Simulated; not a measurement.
The calculation used DFT PBE, scalar-relativistic, plane waves, PAW. Settings: cutoff 420 eV, Γ-centred meshes spaced at most about 0.3 Å⁻¹, and about 0.25 Å⁻¹ or finer for metals (2π included), Gaussian smearing. No spin polarisation.

Each guess is relaxed in cell and atoms at zero pressure, on a coarse mesh first where it starts far from rest and then on a converged one. The steps can't lower the symmetry of the start, but it can rise. Energies are static (0 K, no zero-point motion).

Two unrelaxed guesses for Li3Bi2:

A.

Space group Pm-3m (No. 221). a = 4.582 Å, b = 4.582 Å, c = 4.582 Å, α = 90.00°, β = 90.00°, γ = 90.00°
```json
{"atom": "Li", "site": "3d", "symmetry": "4/mm.m", "x": "0.5000", "y": "0.0000", "z": "0.0000"}
{"atom": "Bi", "site": "1b", "symmetry": "m-3m", "x": "0.5000", "y": "0.5000", "z": "0.5000"}
{"atom": "Bi", "site": "1a", "symmetry": "m-3m", "x": "0.0000", "y": "0.0000", "z": "0.0000"}
```

B.

Space group P4/mmm (No. 123). a = 4.653 Å, b = 4.653 Å, c = 4.457 Å, α = 90.00°, β = 90.00°, γ = 90.00°
```tsv
atom	site	symmetry	x	y	z
Li	1d	4/mmm	0.5000	0.5000	0.5000
Li	2f	mmm.	0.0000	0.5000	0.0000
Bi	2e	mmm.	0.0000	0.5000	0.5000
```

Question: Do they relax into the same structure? If not, which is lower?

Answer: No. B ends lower, by 89 meV/atom. A: Pm-3m at 19.2 Å³/atom → Pm-3m at 27.7 Å³/atom; B: P4/mmm at 19.3 Å³/atom → P4/mmm at 31.4 Å³/atom. Counting all near atoms (those within 1.25 times the shortest distance at each site; a plus sign parts nearer from farther groups; a slash parts the counts of unlike sites), the end of A has Li 2, Bi 6/12+8 and the end of B has Li 2/4, Bi 4. End of A. Conventional cell: a = 5.176 Å. Li is surrounded by 2 Bi at 2.59 Å, 4 Bi at 3.66 Å and 8 Li at 3.66 Å; around Bi on its first site lie 12 Li at 3.66 Å; around Bi on its second site lie 6 Li at 2.59 Å. End of B. Conventional cell: a = 5.361 Å, c = 5.467 Å. Around Li on a site of symmetry 4/mmm lie 4 Bi at 2.68 Å; Li on a site of symmetry mmm has 2 Bi at 2.73 Å; Bi has 4 Li at 2.68–2.73 Å.

Ends held by symmetry can be saddle points. Spin–orbit coupling, which can matter for Bi, is left out.
